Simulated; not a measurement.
# How much does Mg in Cu(100), 2x2 scatter?, part 2 of 3

Aim: the resistance that Mg in Cu(100), 2x2 adds to the host.

unnamed code; plane-wave DFT, PBE, PAW files; ballistic transport by layer matching (Landauer), zero bias; PAW set soft_1 (the session's first sound run).

So far, resistivity per at.% scaled from this dense plane, with the factor 3/4 for isotropic scattering (µΩ cm): step 3 (resistance at ideal sites) 0.685.

## (4) Relaxing the neighbours

The neighbours of the defect are let go while the lead's layers stay on their sites, since a lead must repeat to 0.01 Å.

This step: plane-wave DFT, PBE, PAW files; relaxation with the lead's layers held; PAW set soft_1.

The input, input.yaml:

```yaml
crystal:
  lattice:
    - [5.1123254594, 0.0, 0.0]
    - [0.0, 5.1123254594, 0.0]
    - [0.0, 0.0, 25.30472]
  atoms:
    - { symbol: Cu, position: [0.0, 0.0, 0.0357142857] }
    - { symbol: Cu, position: [0.0, 0.5, 0.0357142857] }
    - { symbol: Cu, position: [0.5, 0.0, 0.0357142857] }
    - { symbol: Cu, position: [0.5, 0.5, 0.0357142857] }
    - { symbol: Cu, position: [0.25, 0.25, 0.1071428571] }
    - { symbol: Cu, position: [0.25, 0.75, 0.1071428571] }
    - { symbol: Cu, position: [0.75, 0.25, 0.1071428571] }
    - { symbol: Cu, position: [0.75, 0.75, 0.1071428571] }
    - { symbol: Cu, position: [0.0, 0.0, 0.1785714286] }
    - { symbol: Cu, position: [0.0, 0.5, 0.1785714286] }
    - { symbol: Cu, position: [0.5, 0.0, 0.1785714286] }
    - { symbol: Cu, position: [0.5, 0.5, 0.1785714286] }
    - { symbol: Cu, position: [0.25, 0.25, 0.25] }
    - { symbol: Cu, position: [0.25, 0.75, 0.25] }
    - { symbol: Cu, position: [0.75, 0.25, 0.25] }
    - { symbol: Cu, position: [0.75, 0.75, 0.25] }
    - { symbol: Cu, position: [0.0, 0.0, 0.3214285714] }
    - { symbol: Cu, position: [0.0, 0.5, 0.3214285714] }
    - { symbol: Cu, position: [0.5, 0.0, 0.3214285714] }
    - { symbol: Cu, position: [0.5, 0.5, 0.3214285714] }
    - { symbol: Cu, position: [0.25, 0.25, 0.3928571429] }
    - { symbol: Cu, position: [0.25, 0.75, 0.3928571429] }
    - { symbol: Cu, position: [0.75, 0.25, 0.3928571429] }
    - { symbol: Cu, position: [0.75, 0.75, 0.3928571429] }
    - { symbol: Cu, position: [0.0, 0.0, 0.4642857143] }
    - { symbol: Cu, position: [0.0, 0.5, 0.4642857143] }
    - { symbol: Cu, position: [0.5, 0.0, 0.4642857143] }
    - { symbol: Cu, position: [0.5, 0.5, 0.4642857143] }
    - { symbol: Mg, position: [0.25, 0.25, 0.5357142857] }
    - { symbol: Cu, position: [0.25, 0.75, 0.5357142857] }
    - { symbol: Cu, position: [0.75, 0.25, 0.5357142857] }
    - { symbol: Cu, position: [0.75, 0.75, 0.5357142857] }
    - { symbol: Cu, position: [0.0, 0.0, 0.6071428571] }
    - { symbol: Cu, position: [0.0, 0.5, 0.6071428571] }
    - { symbol: Cu, position: [0.5, 0.0, 0.6071428571] }
    - { symbol: Cu, position: [0.5, 0.5, 0.6071428571] }
    - { symbol: Cu, position: [0.25, 0.25, 0.6785714286] }
    - { symbol: Cu, position: [0.25, 0.75, 0.6785714286] }
    - { symbol: Cu, position: [0.75, 0.25, 0.6785714286] }
    - { symbol: Cu, position: [0.75, 0.75, 0.6785714286] }
    - { symbol: Cu, position: [0.0, 0.0, 0.75] }
    - { symbol: Cu, position: [0.0, 0.5, 0.75] }
    - { symbol: Cu, position: [0.5, 0.0, 0.75] }
    - { symbol: Cu, position: [0.5, 0.5, 0.75] }
    - { symbol: Cu, position: [0.25, 0.25, 0.8214285714] }
    - { symbol: Cu, position: [0.25, 0.75, 0.8214285714] }
    - { symbol: Cu, position: [0.75, 0.25, 0.8214285714] }
    - { symbol: Cu, position: [0.75, 0.75, 0.8214285714] }
    - { symbol: Cu, position: [0.0, 0.0, 0.8928571429] }
    - { symbol: Cu, position: [0.0, 0.5, 0.8928571429] }
    - { symbol: Cu, position: [0.5, 0.0, 0.8928571429] }
    - { symbol: Cu, position: [0.5, 0.5, 0.8928571429] }
    - { symbol: Cu, position: [0.25, 0.25, 0.9642857143] }
    - { symbol: Cu, position: [0.25, 0.75, 0.9642857143] }
    - { symbol: Cu, position: [0.75, 0.25, 0.9642857143] }
    - { symbol: Cu, position: [0.75, 0.75, 0.9642857143] }
kpoints:
  mp_grid: { grid: [4, 4, 1] }
hamiltonian:
  xc: pbe
  pseudopotentials: { kind: paw, paw: { folder: soft_1 } }
scf:
  occupations: { method: fermi_dirac, width: 0.1 }
relax:
  f_tol: 0.03
  max_steps: 40
  constraints:
    - { sites: [0, 1, 2, 3, 4, 5, 6, 7, 8, 9, 10, 11, 12, 13, 14, 15, 40, 41, 42, 43, 44, 45, 46, 47, 48, 49, 50, 51, 52, 53, 54, 55] }
```

Launch:

```bash
$ dft run input.yaml --threads 4 --pin off --max-ram 15360MiB --backend cpu --events-out ev --progress --plain --runs-dir out
```

Numbers of over 12 decimals in the logs are rounded to 6 here.

Log:

```text
Warning: crystal.symmetry: narrowed to the stabiliser of the relax constraints — unitary ops 16 → 8; lowered at sites 16, 17, 18, 19, 40, 41, 42, 43 (the operations that carried what is held of a site onto what its image site leaves free; the constrained walk keeps no symmetry that its constraints do not admit)
[...]
Crystal: 56 atoms, lattice volume = 661.361 Å³
Basis set: ecut = 420 eV, 12885 PW (Γ), exchange–correlation on 72×72×360 points (8 copies of the dense FFT grid, shifted against one another)
Bands: 633, of which v1, the nominal top of the filled ones, is band 528 counted from 1 (527 counted from 0)
Symmetry: 8 space group operations
k-points: 6 of 16
[...]
SCF iter   1: F=—  HF=-366374.029591 eV  |F-HF|=—  |Δ(HF+E_count)|=         —  Δρ=3.02e-1  dr2=1.59e3  ethr=3.10e-3  ⟨swp⟩=4.8  Hψ=12714  notcnv=0  defer=48
[...]
SCF iter  14: F=-366308.617771 eV  HF=-366308.617775 eV  |F-HF|=4.64e-6  |Δ(HF+E_count)|=   1.92e-7  Δρ=2.10e-5  dr2=5.58e-6  ethr=2.13e-9  ⟨swp⟩=3.0  Hψ=9673  notcnv=0
SCF 1 converged in 14 iterations: F = -366308.617771 eV  dr2 = 5.58e-6
[...]
relax step   1: F+E_penalty+E_count = -366308.61777069 eV  Δ(F+E_penalty+E_count) = +0.000e0 eV  max|allowed force component| = 2.881e-1 eV/Å  Δτ_max = 0.0000 Å  (14 SCF iters, dr2 threshold 2.25e-5 eV, accepted)
[...]
iter 1 solved again at ethr=2.21e-6 eV; its pass at ethr=3.10e-3 eV (dr2=2.33e-2 eV) is discarded
[...]
SCF iter   7: F=-366308.674644 eV  HF=-366308.674646 eV  |F-HF|=1.86e-6  |Δ(HF+E_count)|=   1.48e-6  Δρ=1.78e-5  dr2=1.54e-6  ethr=4.92e-10  ⟨swp⟩=3.0  Hψ=10174  notcnv=0
SCF 2 converged in 7 iterations: F = -366308.674644 eV  dr2 = 1.54e-6
relax step   2: F+E_penalty+E_count = -366308.67464424 eV  Δ(F+E_penalty+E_count) = -5.687e-2 eV  max|allowed force component| = 1.698e-1 eV/Å  Δτ_max = 0.0271 Å  (7 SCF iters, dr2 threshold 5.19e-6 eV, accepted)
SCF iter   1: F=—  HF=-366308.729068 eV  |F-HF|=—  |Δ(HF+E_count)|=         —  Δρ=3.81e-3  dr2=6.63e-2  ethr=4.75e-5  ⟨swp⟩=5.0  Hψ=9080  notcnv=0  defer=469
[...]
SCF iter  10: F=-366308.708613 eV  HF=-366308.708614 eV  |F-HF|=9.05e-7  |Δ(HF+E_count)|=   2.07e-7  Δρ=4.91e-6  dr2=8.98e-7  ethr=1.71e-10  ⟨swp⟩=2.0  Hψ=10992  notcnv=0
SCF 3 converged in 10 iterations: F = -366308.708613 eV  dr2 = 8.98e-7
relax step   3: F+E_penalty+E_count = -366308.70861295 eV  Δ(F+E_penalty+E_count) = -3.397e-2 eV  max|allowed force component| = 1.238e-2 eV/Å  Δτ_max = 0.0444 Å  (10 SCF iters, dr2 threshold 1.80e-6 eV, accepted)
[...]
SCF iter   6: F=-366308.708614 eV  HF=-366308.708614 eV  |F-HF|=2.04e-9  |Δ(HF+E_count)|=  5.82e-11  Δρ=2.09e-7  dr2=2.22e-9  ethr=1.00e-12  ⟨swp⟩=2.0  Hψ=7418  notcnv=0
SCF 4 converged in 6 iterations: F = -366308.708614 eV  dr2 = 2.22e-9
relax step   4: F+E_penalty+E_count = -366308.70861384 eV  Δ(F+E_penalty+E_count) = -8.916e-7 eV  max|allowed force component| = 1.234e-2 eV/Å  Δτ_max = 0.0000 Å  (6 SCF iters, accepted)
SCF converged after 6 iterations
Free energy (F): -366308.708614 eV
[...]
Internal energy: -366307.956571 eV  (E = F + TS)
E sigma→0 (E₀):  -366308.332592 eV
Entropy (-TS):   -0.752043 eV (-13.429 meV/atom)
Fermi energy:    16.335275 eV
[...]
--- Forces (eV/Å), atoms counted from 1 ---
  atom   1  Cu     0.00023683     0.00023683    -0.00014508
  atom   2  Cu     0.00023683    -0.00023683    -0.00014508
  atom   3  Cu    -0.00023683     0.00023683    -0.00014508
  atom   4  Cu    -0.00023683    -0.00023683    -0.00014508
  atom   5  Cu     0.00000000     0.00000000    -0.00934471
  atom   6  Cu     0.00000000     0.00000000     0.00290518
  atom   7  Cu    -0.00000000     0.00000000     0.00290518
  atom   8  Cu     0.00000000     0.00000000    -0.00105687
  atom   9  Cu    -0.00128822    -0.00128822    -0.00273147
  atom  10  Cu    -0.00128822     0.00128822    -0.00273147
  atom  11  Cu     0.00128822    -0.00128822    -0.00273147
  atom  12  Cu     0.00128822     0.00128822    -0.00273147
  atom  13  Cu     0.00000000     0.00000000    -0.10756065
  atom  14  Cu    -0.00000000     0.00000000    -0.06972262
  atom  15  Cu    -0.00000000     0.00000000    -0.06972262
  atom  16  Cu     0.00000000     0.00000000    -0.07824379
  atom  17  Cu     0.00446531     0.00446531     0.00080420
  atom  18  Cu     0.00446531    -0.00446531     0.00080420
  atom  19  Cu    -0.00446531     0.00446531     0.00080420
  atom  20  Cu    -0.00446531    -0.00446531     0.00080420
  atom  21  Cu     0.00000000     0.00000000     0.01196657
  atom  22  Cu     0.00000000     0.00000000    -0.00154698
  atom  23  Cu    -0.00000000     0.00000000    -0.00154698
  atom  24  Cu     0.00000000     0.00000000    -0.01233957
  atom  25  Cu    -0.00051606    -0.00051606     0.00051795
  atom  26  Cu    -0.00051606     0.00051606     0.00051795
  atom  27  Cu     0.00051606    -0.00051606     0.00051795
  atom  28  Cu     0.00051606     0.00051606     0.00051795
  atom  29  Mg     0.00000000     0.00000000    -0.00097962
  atom  30  Cu    -0.00000000     0.00000000     0.00022695
  atom  31  Cu     0.00000000     0.00000000     0.00022695
  atom  32  Cu    -0.00000000     0.00000000     0.00060786
  atom  33  Cu     0.00027093     0.00027093    -0.00012893
  atom  34  Cu     0.00027093    -0.00027093    -0.00012893
  atom  35  Cu    -0.00027093     0.00027093    -0.00012893
  atom  36  Cu    -0.00027093    -0.00027093    -0.00012893
  atom  37  Cu     0.00000000     0.00000000    -0.00751592
  atom  38  Cu    -0.00000000     0.00000000     0.00088704
  atom  39  Cu     0.00000000     0.00000000     0.00088704
  atom  40  Cu     0.00000000     0.00000000     0.00565531
[...]
atom  45  Cu     0.00000000     0.00000000     0.00712580
  atom  46  Cu     0.00000000     0.00000000    -0.01255812
  atom  47  Cu     0.00000000     0.00000000    -0.01255812
  atom  48  Cu     0.00000000     0.00000000     0.01351957
  atom  49  Cu    -0.00119942    -0.00119942    -0.00084890
  atom  50  Cu    -0.00119942     0.00119942    -0.00084890
  atom  51  Cu     0.00119942    -0.00119942    -0.00084890
  atom  52  Cu     0.00119942     0.00119942    -0.00084890
  atom  53  Cu    -0.00000000     0.00000000     0.00938821
  atom  54  Cu     0.00000000     0.00000000    -0.00278009
  atom  55  Cu     0.00000000     0.00000000    -0.00278009
  atom  56  Cu     0.00000000     0.00000000     0.00099961
  max |Σ_I F_I| component: 8.17e-6 eV/Å
--- Relaxed structure (4 steps of the walk, 4 accepted, 0 SCFs on fresh bases) ---
  F+E_penalty+E_count = -366308.70861384 eV   max|allowed force component| = 1.234e-2 eV/Å
  atoms:
    - { symbol: Cu, position: [0.0, 0.0, 0.035714] }
    - { symbol: Cu, position: [0.0, 0.500000, 0.035714] }
    - { symbol: Cu, position: [0.500000, 0.0, 0.035714] }
    - { symbol: Cu, position: [0.500000, 0.500000, 0.035714] }
    - { symbol: Cu, position: [0.250000, 0.250000, 0.107143] }
    - { symbol: Cu, position: [0.250000, 0.750000, 0.107143] }
    - { symbol: Cu, position: [0.750000, 0.250000, 0.107143] }
    - { symbol: Cu, position: [0.750000, 0.750000, 0.107143] }
    - { symbol: Cu, position: [0.0, 0.0, 0.178571] }
    - { symbol: Cu, position: [0.0, 0.500000, 0.178571] }
    - { symbol: Cu, position: [0.500000, 0.0, 0.178571] }
    - { symbol: Cu, position: [0.500000, 0.500000, 0.178571] }
    - { symbol: Cu, position: [0.250000, 0.250000, 0.250000] }
    - { symbol: Cu, position: [0.250000, 0.750000, 0.250000] }
    - { symbol: Cu, position: [0.750000, 0.250000, 0.250000] }
    - { symbol: Cu, position: [0.750000, 0.750000, 0.250000] }
    - { symbol: Cu, position: [0.000592073, 0.000592073, 0.320564] }
    - { symbol: Cu, position: [0.000592073, 0.499408, 0.320564] }
    - { symbol: Cu, position: [0.499408, 0.000592073, 0.320564] }
    - { symbol: Cu, position: [0.499408, 0.499408, 0.320564] }
    - { symbol: Cu, position: [0.250000, 0.250000, 0.392048] }
    - { symbol: Cu, position: [0.250000, 0.750000, 0.391254] }
    - { symbol: Cu, position: [0.750000, 0.250000, 0.391254] }
    - { symbol: Cu, position: [0.750000, 0.750000, 0.390070] }
    - { symbol: Cu, position: [-0.00356363, -0.00356363, 0.461806] }
    - { symbol: Cu, position: [-0.00356363, 0.503564, 0.461806] }
    - { symbol: Cu, position: [0.503564, -0.00356363, 0.461806] }
    - { symbol: Cu, position: [0.503564, 0.503564, 0.461806] }
    - { symbol: Mg, position: [0.250000, 0.250000, 0.535288] }
    - { symbol: Cu, position: [0.250000, 0.750000, 0.535295] }
    - { symbol: Cu, position: [0.750000, 0.250000, 0.535295] }
    - { symbol: Cu, position: [0.750000, 0.750000, 0.535301] }
    - { symbol: Cu, position: [-0.0035143, -0.0035143, 0.608784] }
    - { symbol: Cu, position: [-0.0035143, 0.503514, 0.608784] }
    - { symbol: Cu, position: [0.503514, -0.0035143, 0.608784] }
    - { symbol: Cu, position: [0.503514, 0.503514, 0.608784] }
    - { symbol: Cu, position: [0.250000, 0.250000, 0.678628] }
    - { symbol: Cu, position: [0.250000, 0.750000, 0.679345] }
    - { symbol: Cu, position: [0.750000, 0.250000, 0.679345] }
    - { symbol: Cu, position: [0.750000, 0.750000, 0.680449] }
    - { symbol: Cu, position: [0.0, 0.0, 0.750000] }
[...]
- { symbol: Cu, position: [0.250000, 0.250000, 0.821429] }
    - { symbol: Cu, position: [0.250000, 0.750000, 0.821429] }
    - { symbol: Cu, position: [0.750000, 0.250000, 0.821429] }
    - { symbol: Cu, position: [0.750000, 0.750000, 0.821429] }
    - { symbol: Cu, position: [0.0, 0.0, 0.892857] }
    - { symbol: Cu, position: [0.0, 0.500000, 0.892857] }
    - { symbol: Cu, position: [0.500000, 0.0, 0.892857] }
    - { symbol: Cu, position: [0.500000, 0.500000, 0.892857] }
    - { symbol: Cu, position: [0.250000, 0.250000, 0.964286] }
    - { symbol: Cu, position: [0.250000, 0.750000, 0.964286] }
    - { symbol: Cu, position: [0.750000, 0.250000, 0.964286] }
    - { symbol: Cu, position: [0.750000, 0.750000, 0.964286] }
```

Wall time 9.2 min (4 threads of Arm Neoverse V1, shared host); peak memory 6.7 GiB.

The steps of the relaxation:

| step | energy less that of the first step (eV) | largest force component (eV/Å) |
| --- | --- | --- |
| 1 | 0.0000 | 0.2881 |
| 2 | -0.0569 | 0.1698 |
| 3 | -0.0908 | 0.0124 |
| 4 | -0.0908 | 0.0123 |

The atoms that moved most (Å):

| atom | dx | dy | dz | length |
| --- | --- | --- | --- | --- |
| Cu24 | 0.000 | 0.000 | -0.071 | 0.071 |
| Cu25 | -0.018 | -0.018 | -0.063 | 0.068 |
| Cu27 | 0.018 | -0.018 | -0.063 | 0.068 |
| Cu26 | -0.018 | 0.018 | -0.063 | 0.068 |
| Cu28 | 0.018 | 0.018 | -0.063 | 0.068 |
| Cu33 | -0.018 | -0.018 | 0.042 | 0.049 |
| Cu34 | -0.018 | 0.018 | 0.042 | 0.049 |
| Cu35 | 0.018 | -0.018 | 0.042 | 0.049 |

Numbers from this step:

```yaml
free_energy: -366308.7086 eV
energy_at_zero_smearing: -366308.3326 eV
fermi_energy: 16.34 eV
```

The largest force component on a free atom ends at 0.012 eV/Å, under the tolerance of 0.03, after 4 steps.

[end of part 2 of 3]

[Logs are printed without paths, hosts, clocks, repeated set-up lines and the standing remarks that a program may print on its own settings, such as how far it seeks lower states.]

[Hosts, paths, dates, database ids (printed as entryN), source tags and the programs' standing remarks are cut or masked in the printed files.]
